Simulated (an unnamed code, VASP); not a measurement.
## PtS in VASP and in the unnamed code

INCAR

```
SYSTEM = PtS
PREC     = Accurate       ! precision mode
ENCUT    = 520            ! plane-wave cutoff, eV
EDIFF    = 1E-6           ! SCF threshold, eV
ISMEAR   = -1             ! smearing method
SIGMA    = 0.03           ! smearing width, eV
LREAL    = .False.        ! projectors in reciprocal space
LASPH    = .True.         ! aspherical terms in the spheres
NELM     = 150            ! most SCF steps
ALGO     = Normal         ! electronic algorithm
ISIF     = 2              ! what is computed and relaxed
LWAVE    = .False.        ! write WAVECAR
LCHARG   = .False.        ! write CHGCAR
MAGMOM   = 0 0 0 0 0 0    ! initial moments
LORBIT   = 11             ! projections on sites
LSORBIT  = .True.         ! spin-orbit coupling
GGA_COMPAT= .False.      
LORBMOM  = .True.       
LMAXMIX  = 4              ! l up to which the mixer works
GGA      = PE             ! functional
NBANDS   = 28             ! bands
```

File KPOINTS:

```
Automatic mesh
0
Gamma
  12 12 12
  0 0 0
```

File POSCAR:

```
PtS
1.0
    0.0000000000      2.7074224384      2.7074224384
    2.7074224384      0.0000000000      2.7074224384
    2.7074224384      2.7074224384      0.0000000000
Pt S
1 1
Direct
    0.0000000000      0.0000000000      0.0000000000
    0.2500000000      0.2500000000      0.2500000000
```

Input for the unnamed code:

```yaml
crystal:
  lattice:
    - [0.0, 2.7074224384, 2.7074224384]
    - [2.7074224384, 0.0, 2.7074224384]
    - [2.7074224384, 2.7074224384, 0.0]
  atoms:
    - { symbol: Pt, position: [0.0, 0.0, 0.0] }
    - { symbol: S, position: [0.25, 0.25, 0.25] }
kpoints:
  mp_grid: { grid: [12, 12, 12] }
  band_path:
    path:
      - [0.0, 0.0, 0.0]
      - [-0.5, -0.5, 0.0]
      - [-0.375, -0.375, 0.25]
      - [-0.375, 0.0, 0.375]
      - [0.0, 0.0, 0.0]
      - [0.0, 0.0, 0.5]
      - [-0.5, -0.25, 0.25]
      - [-0.5, -0.5, 0.0]
    npoints: 5
scf:
  occupations: { method: fermi_dirac, width: 0.03 }
hamiltonian:
  xc: pbe
  pseudopotentials: { kind: all_electron, lapw: { basis_error: 0.0005 } }
output:
  forces: true
  stress: true
  eigenvalues: true
magnetization:
  noncollinear: true
  spin_orbit: true
```

Alike in both runs: task single point; functional PBE; k mesh 12 × 12 × 12; occupations fermi-dirac, width 0.03 eV; non-collinear spin, spin-orbit coupling.

|  | VASP | unnamed code |
| --- | --- | --- |
| version | VASP 6.6.1 | unnamed code |
| potentials or method | VASP PAW PBE potentials, release 64 (Pt, S) | all-electron LAPW |
| plane-wave cutoff (eV) | 520 | see its input |

```csv
,VASP,unnamed code,unnamed code less VASP
pressure (GPa),0.2,0.2,+0.03
net moment per atom (μB),0.00,0.00,0.000
```

The unnamed code ran all-electron here, so the differences hold the error of VASP's frozen core and of both bases.
